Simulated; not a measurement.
Write a Python script for the DFT code, driven from Python that makes a ranking of structure types by relaxed energy of RbTl3 on several prototypes. Settings (first run): PBEsol, PAW, cutoff 460 eV, 5×5×5 k-points, Fermi-Dirac smearing of 0.1 eV, D3BJATM dispersion.

The script, `rbtl3_prototypes.py`:
```python
import warnings

import dft as az
import numpy as np
import spglib


def fe3al(a_site, b_site, a):
    return (
        az.Lattice.fcc(a)
        .space_group(225)
        .atom(a_site, (0, 0, 0))
        .atom(b_site, (0.5, 0.5, 0.5))
        .atom(b_site, (0.25, 0.25, 0.25))
        .primitive()
    )


def cu3au(A, B, a):
    return (
        az.Lattice.cubic(a)
        .space_group(221)
        .atom(A, (0, 0, 0))
        .atom(B, (0, 0.5, 0.5))
    )


def reo3(first, second, a):
    return (
        az.Lattice.cubic(a)
        .space_group(221)
        .atom(first, (0, 0, 0))
        .atom(second, (0.5, 0, 0))
    )


def run_phase(name, crystal):
    calc = (
        crystal.calculation()
        .functional("PBEsol", dispersion="d3bjatm")
        .basis(460)
        .kpoints(spacing=0.33)
        .occupations("fermi_dirac", width=0.1)
        .stress()
        .band_table()
    )
    calc = calc.relax(force_tolerance=0.02, cell=True)
    return calc.run()

def relaxed_twice(name, crystal):
    # the second pass draws mesh and plane waves anew for the relaxed cell
    first = run_phase(name, crystal)
    again = az.Crystal(lattice=az.Lattice.of(first.lattice.cell_ang))
    for site in first.report["lattice"]["sites"]:
        again = again.atom(site["symbol"], site["position_frac"])
    return run_phase(name, again)


def space_group(outcome):
    sites = outcome.report["lattice"]["sites"]
    kinds = sorted({site["symbol"] for site in sites})
    cell = (outcome.lattice.cell_ang, [site["position_frac"] for site in sites], [kinds.index(site["symbol"]) for site in sites])
    return spglib.get_spacegroup(cell, symprec=0.01)


def pressure_gpa(outcome):
    return float(np.trace(outcome.report["stress_gpa"]) / 3)


def volume_per_atom(outcome):
    return abs(np.linalg.det(outcome.lattice.cell_ang)) / len(outcome.lattice.sites)


def main() -> None:
    warnings.simplefilter("ignore", az.DeckWarning)

    phases = {}
    phases["Fe3Al"] = fe3al("Rb", "Tl", 8.24)
    phases["Cu3Au"] = cu3au("Rb", "Tl", 5.19)
    phases["ReO3"] = reo3("Rb", "Tl", 5.66)

    done = {}
    for name, crystal in phases.items():
        done[name] = relaxed_twice(name, crystal)
        print(f"{name}: {done[name].report['energy_sigma0_ev']:.4f} eV, {len(done[name].lattice.sites)} atoms")

    energy = {name: o.report["energy_sigma0_ev"] / len(o.lattice.sites) for name, o in done.items()}
    lowest = min(energy.values())
    rows = [(name, len(o.lattice.sites), 1000 * (energy[name] - lowest), space_group(o), pressure_gpa(o), volume_per_atom(o)) for name, o in done.items()]
    rows.sort(key=lambda row: row[2])
    print("     phase       atoms  dE (meV/atom)  space group     P (GPa)  V (A^3/atom)")
    for row in rows:
        print(f"{str(row[0]):>10}  {row[1]:10d}  {row[2]:13.1f}  {str(row[3]):>11}  {row[4]:10.2f}  {row[5]:12.3f}")
    print("lowest in energy:", rows[0][0])


if __name__ == "__main__":
    main()
```

Running `python rbtl3_prototypes.py` prints:
```text
Fe3Al: -37105.4956 eV, 4 atoms
Cu3Au: -37105.1460 eV, 4 atoms
ReO3: -37100.6475 eV, 4 atoms
     phase       atoms  dE (meV/atom)  space group     P (GPa)  V (A^3/atom)
     Fe3Al           4            0.0  Fm-3m (225)       -0.03        29.311
     Cu3Au           4           87.4  Pm-3m (221)       -0.03        30.575
      ReO3           4         1212.0  Pm-3m (221)        0.04        65.241
lowest in energy: Fe3Al
```

What to keep in mind:
- Absolute energies stand on the zero of these potentials, so only differences at equal settings mean something.
- Dispersion corrections can be off by several per cent in the lattices of metals, and by several GPa in the pressure at a fixed cell.
- For the metals among these phases the mesh is modest: differences between phases can be off by up to 40 meV an atom.
- Pressure is positive in compression.
- Spin-orbit coupling, which matters for elements this heavy, is left out.
- The cells are built on prototypes, so most aren't the phase found in nature. Rows bear the name of their start, and a relaxation keeps or raises the symmetry. Differences under about 40 meV an atom lie within the error of mesh and functional.
- Finished in 72 s on 1 thread of Arm Neoverse V1, on a shared host, peak memory 0.56 GiB.

(Lines on the test bed's own set-up are left out of the output.)
